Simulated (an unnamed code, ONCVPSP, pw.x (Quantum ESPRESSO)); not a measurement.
# Os: does the ONCV potential hold in the solid?

ONCVPSP 4.0.1 input, shortened (lines: element, Z, core and valence counts, functional; n l f; lmax; l rc ep ncon nbas qcut; lloc lpopt rc5 dvloc0; l nproj debl; icmod fcfact rcfact), PBE, scalar-relativistic:

```
  Os 76.00   12    3        4      upf
    1    0    2.00
    2    0    2.00
    2    1    6.00
    3    0    2.00
    3    1    6.00
    3    2   10.00
    4    0    2.00
    4    1    6.00
    4    2   10.00
    4    3   14.00
    5    0    2.00
    5    1    6.00
    5    2    6.00
    6    0    1.50
    6    1    0.50
    2
    0    2.25    0.00    3    6    2.60
    1    3.55    0.00    4    7    2.70
    2    2.25    0.00    4    9    6.40
    4    2    2.10   -1.00
    0    2    2.20
    1    2    3.30
    2    1    3.30
    3    4.50    1.65
```

Atomic tests: cutoffs needed: 15 Ha and 17 Ha (the cutoffs (Ha) at which the residual kinetic energy of the hardest occupied pseudo-wave falls to 1 and 0.1 mHa per electron); ghost test: no bound ghost flagged; GHOST(+) flagged for s at 57.2 eV, p at 98.3 eV; largest excitation error: -305 meV (all-electron minus pseudo) for 5d6 6s0 6p0, out of 4 test configurations.

Crystal test: sc Os in pw.x 7.5, no spin, 13³ k-points, Fermi–Dirac smearing 0.01 Ry, cutoffs 50/200 Ry. The reference is all-electron LAPW (unnamed code) with the same functional, mesh and smearing; V0 and B0 come from Birch–Murnaghan fits to the pressures at five volumes. Errors are pseudo minus all-electron; Δ is the rms difference of the E(V) curves that follow from these fits, minima aligned, over ±6 % about the mean V0. Mesh and smearing are coarse, so the numbers serve the comparison and aren't converged zero-temperature values; the lattice is a test structure that the element need not adopt.

All-electron: a0 = 2.558 Å (V0 = 16.75 Å³/atom), B0 = 267.5 GPa.

Question: How far does the potential miss the all-electron equation of state?

Answer: mean pressure error (GPa): -3.59; a0 (Å): 2.547; a0 error (%): -0.47; B0 error (%): -1.0; Δ (meV/atom): 13.6. The largest radius (3.55 bohr) exceeds half the bond length (2.42 bohr), so the spheres overlap, which is one possible source of error among others.

```
V (Å³/atom)  P all-electron (GPa)  P pseudo (GPa)
     15.904                 15.62           10.97
     16.322                  7.31            3.19
     16.741                  0.11           -3.48
     17.160                 -6.14           -9.20
     17.578                -11.55          -14.10
```

Question: At the middle volume, how do free energy and pressure move when the wave cutoff is lowered (ecutrho kept at four times it)?

Answer:

| cutoff (Ry) | shift of F (meV/atom) | shift of P (GPa) |
| --- | --- | --- |
| 22 | +1947.1 | -83.62 |
| 30 | +128.9 | -10.02 |
| 40 | +0.7 | -0.07 |

The run at the middle volume (84 k-points, 8 iterations) took about 5.8 s on one core of a shared host (Intel(R) Xeon(R) Platinum 8488C, 192 threads, 744 GiB, load 22).
